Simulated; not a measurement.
An input:

```yaml
crystal:
  lattice:
    - [2.6750837543, 0.0, 0.0]
    - [0.0, 2.6750837543, 0.0]
    - [0.0, 0.0, 2.6750837543]
  atoms:
    - { symbol: As, position: [0.0, 0.0, 0.0] }
hamiltonian:
  xc: lda
  pseudopotentials:
    kind: paw
    paw:
      As: "pseudopotentials/As.paw"
basis:
  ecutwfc: 420
  fft_grid_basis: typed
kpoints:
  mp_grid: { grid: [19, 19, 19], shift: [0, 0, 0] }
magnetization:
  spin_polarized: false
scf:
  occupations: { method: fermi_dirac, width: 0.1 }
output:
  write_density: true
  write_potential: true
  elf: true
  volumetric_format: npy
```

Output

```
Warning: the record states the generating functional pbe (its physics header spells it `PBE`), which answers neither for hamiltonian.xc's functional nor for the lda family's — results may be inconsistent (PPs are generated against a specific XC)
Engine: dft, x86_64-unknown-linux-gnu
Pseudopotentials: kind: paw
Pseudopotential: As, paw, valence charge 15, recommended cutoff 420 eV (normal) 
Functional definition: SPW92
  exchange = slater_x
  correlation = pw_c
Crystal: 1 atoms, lattice volume = 19.143 Å³
Basis set: ecut = 420 eV, 365 PW (Γ)
Bands: 12, of which v1, the nominal top of the filled ones, is band 8 counted from 1 (7 counted from 0)
Symmetry: 48 space group operations
Space group: Pm-3m (ITA 221), of the structure as read, at distance tolerance 2.7e-5 Å
k-points: 220 of 6859
Non-local potential: As, projectors of the file, l = 0: 2, l = 1: 2, l = 2: 3, l = 3: 1
PAW form: soft (Blöchl's): semilocal exchange-correlation on the pseudo side does not see the compensation charge
PAW frozen core: As, regenerated for the run's functional, and the local potential with it (the file was generated under x = pbe(κ = 0.804, μ = 0.2195149727645171), c = pbe(β = 0.06672455060314922))
PAW one-centre angular grid: As, 590 points (default); XC on 64 Gauss nodes
Initial density: superposition of atomic densities (neutral atoms: chi_scale 0, normalization atom), corrected by the library's trained network
Initial wavefunctions: pseudopotential atomic-orbital guess
Functional: x = slater, c = lda
SCF iter   1: F=—  HF=-4773.605672 eV  |F-HF|=—  |Δ(HF+E_count)|=         —  Δρ=5.39e-3  dr2=3.67e-3  ethr=1.77e-3  ⟨swp⟩=5.1  Hψ=15947  notcnv=0
SCF iter   2: F=—  HF=-4773.604387 eV  |F-HF|=—  |Δ(HF+E_count)|=   1.28e-3  Δρ=3.16e-3  dr2=1.48e-3  ethr=2.45e-5  ⟨swp⟩=1.0  Hψ=4400  notcnv=0
SCF iter   3: F=—  HF=-4773.603697 eV  |F-HF|=—  |Δ(HF+E_count)|=   6.90e-4  Δρ=1.83e-4  dr2=5.50e-6  ethr=9.89e-6  ⟨swp⟩=2.0  Hψ=3074  notcnv=0
SCF iter   4: F=—  HF=-4773.603692 eV  |F-HF|=—  |Δ(HF+E_count)|=   5.60e-6  Δρ=2.50e-5  dr2=2.65e-8  ethr=3.67e-8  ⟨swp⟩=2.2  Hψ=4251  notcnv=0
iter 5 did not close the SCF: its close was put off for the readings that it lacked (scf_convergence_deferred on its scf_iter line)
SCF iter   5: F=-4773.603692 eV  HF=-4773.603692 eV  |F-HF|=1.96e-10  |Δ(HF+E_count)|=   3.67e-8  Δρ=3.82e-6  dr2=1.37e-9  ethr=1.76e-10  ⟨swp⟩=2.0  Hψ=4114  notcnv=0
SCF iter   6: F=-4773.603692 eV  HF=-4773.603692 eV  |F-HF|=9.52e-10  |Δ(HF+E_count)|=  9.42e-10  Δρ=1.26e-6  dr2=2.94e-10  ethr=9.14e-12  ⟨swp⟩=1.6  Hψ=8463  notcnv=0
SCF 1 converged in 6 iterations: F = -4773.603692 eV  dr2 = 2.94e-10
SCF converged after 6 iterations
Free energy (F): -4773.603692 eV
Harris-Foulkes:  -4773.603692 eV  (|F-HF|=9.52e-10)
Internal energy: -4773.589659 eV  (E = F + TS)
E sigma→0 (E₀):  -4773.596675 eV
Entropy (-TS):   -0.014033 eV (-14.033 meV/atom)
Fermi energy:    11.971744 eV
--- Per-component energies (eV) ---
  E_band       = -213.067235
  E_kinetic    = 103.915680
  E_local      = -1527.613539  (includes V_loc(G=0)·N_el)
  E_nonlocal   = -665.313388
  E_hartree    = 864.322439
  E_xc         = -79.555263
  E_vxc        = -80.297748  (∫ρ·V_xc dr)
  E_paw        = -1753.228360  (= ΣΔE_a)
  E_vpaw       = 227.597875  (= ΣTr[D̂ρ^β])
  E_aug_tail   = 0.000009  (compensation charges beyond the density's cutoff)
  E_ewald      = -1718.192467
  E_core_change = 2.075230  (= ΣΔE_core)
  E_smearing   = -0.014033  (= −TS)
  E_closure    = 0.000000  (closes the sum)
  Σ components = -4773.603692   (vs F -4773.603692, Δ=0.00e0)
--- Band table (eV; the first three rows and the last of 220) ---
  k-point 0: bands = ["-24.2009", "-24.2009", "-24.0843", "-24.0843", "-24.0843", "-3.3570", "16.1588", "16.1588", "16.1588", "20.6692", "20.6692", "22.6177"]
  k-point 1: bands = ["-24.2008", "-24.1982", "-24.0851", "-24.0851", "-24.0842", "-3.3044", "15.4116", "16.2054", "16.2054", "20.7171", "21.2484", "22.9303"]
  k-point 2: bands = ["-24.2004", "-24.1902", "-24.0874", "-24.0874", "-24.0840", "-3.1472", "13.8976", "16.3437", "16.3437", "20.8604", "21.9400", "24.1804"]
  k-point 219: bands = ["-24.1467", "-24.1467", "-24.1467", "-24.0398", "-24.0398", "6.8407", "10.0652", "10.0652", "10.2106", "17.8769", "17.9935", "17.9935"]
```

The run behind this took 1.8 s (wall time) on 2 threads (processor not recorded). The program was a development build.
